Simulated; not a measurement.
The elements of this relaxed trial crystal are hidden behind letters.

```
lattice vectors (Å)
   1.5187    0.8768   17.3234
  -1.5187    0.8768   17.3234
   0.0000   -1.7536   17.3234
fractional positions
X 0.5734 0.5734 0.5734
X 0.2889 0.2889 0.2889
X 0.7115 0.7115 0.7115
X 0.4268 0.4268 0.4268
X 0.8579 0.8579 0.8579
X 0.1424 0.1424 0.1424
Z 0.2525 0.2525 0.2525
Z 0.9981 0.9981 0.9981
Z 0.6751 0.6751 0.6751
Z 0.9684 0.9684 0.9684
Z 0.3905 0.3905 0.3905
Z 0.1060 0.1060 0.1060
Z 0.5370 0.5370 0.5370
Z 0.8215 0.8215 0.8215
```

Computed with DFT PBE, scalar-relativistic, plane waves, PAW. Cutoff 420 eV, Γ-centred 12×12×12 mesh (14-atom cell), Gaussian smearing of 0.02 eV, no spin polarisation.

```
Space group                                  : R3m (No. 160)
Conventional cell                            : a = 3.037 Å, c = 51.970 Å
Volume per atom                              : 9.89 Å³
Density                                      : 3.17 g/cm³
Energy over the elements                     : +0.052 eV/atom
Gap on the 12×12×12 mesh of the 14-atom cell : 1.08 eV
```

Energies are uncorrected and count from the elements' standard states at the same level.

Question: X is a p-block element of period 3 and Z is a p-block element of period 2. Which elements are they?

Answer: X = Si, Z = C, so the formula is Si3C4. Density times volume gives a mean mass of 3.17 × 9.89/1.6605 = 18.9 u per atom, and this set has 18.9 u. Among the elements that the hints allow, noble gases aside, only these give it. Si on its first site is surrounded by 4 C at 1.87–1.89 Å; Si on its second site is surrounded by 4 C at 1.88–1.89 Å; C on its first site has 4 Si at 1.87–1.89 Å; 11 more sites not described.

Kohn–Sham gaps at this level usually fall short of measured ones. A later test with randomly moved atoms came back to the same energy, though modes that don't fit the test's cell weren't probed.

Cost: of two of the runs behind this (PBE cell relaxation; inputs of 14 atoms), the shorter took 4 min of wall time and the longer 10 min, on one thread of AMD EPYC 7R43 (Zen 3). Launch command: `dft run input.yaml --threads 1 --pin off --max-ram 2560MiB --backend cpu --events-out ev --progress --plain --runs-dir out`. The hosts were shared, so the times are rough. The program was a development build.
